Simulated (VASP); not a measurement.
A run of VASP 6.6.1:

Contents of INCAR:

```
  PREC = Accurate
  ENCUT = 600
  EDIFF = 1E-6
  ISMEAR = 0
  SIGMA = 0.05
  LREAL = False
  LASPH = True
  NELM = 60
  ALGO = Fast
  ISIF = 3
  LWAVE = False
  LCHARG = False
  GGA = PE
  IBRION = 2
  NSW = 60
  EDIFFG = -0.02
```

File KPOINTS:

```
Automatic mesh
0
Gamma
  7 7 4
```

Contents of POSCAR:

```
TlBr
1.0
    4.5774606600      0.0000000000      0.0000000000
   -2.2887303300      3.9641972200      0.0000000000
    0.0000000000      0.0000000000      7.5159327700
Tl Br
2 2
Direct
    0.3333333300      0.6666666700      0.0000000000
    0.6666666700      0.3333333300      0.5000000000
    0.3333333300      0.6666666700      0.3849999900
    0.6666666700      0.3333333300      0.8849999900
```

Potentials or basis: VASP PAW PBE potentials, release 64 (Tl_d, Br).

Command:

```console
$ cat potpaw_PBE.64/Tl_d/POTCAR potpaw_PBE.64/Br/POTCAR > POTCAR
$ mpirun -np 1 vasp_std > vasp.out
```

Hardware: 1 thread of Intel(R) Xeon(R) Platinum 8175M CPU @ 2.50GHz (Skylake/Cascade Lake) (shared host).

**Question.** Estimate the wall time of this run.

**Answer.** It took 48 min on 1 thread of Intel(R) Xeon(R) Platinum 8175M CPU @ 2.50GHz (Skylake/Cascade Lake), on a shared host, peak memory 0.37 GiB. Counts: scf iterations 379, k points 24, ion steps 45.
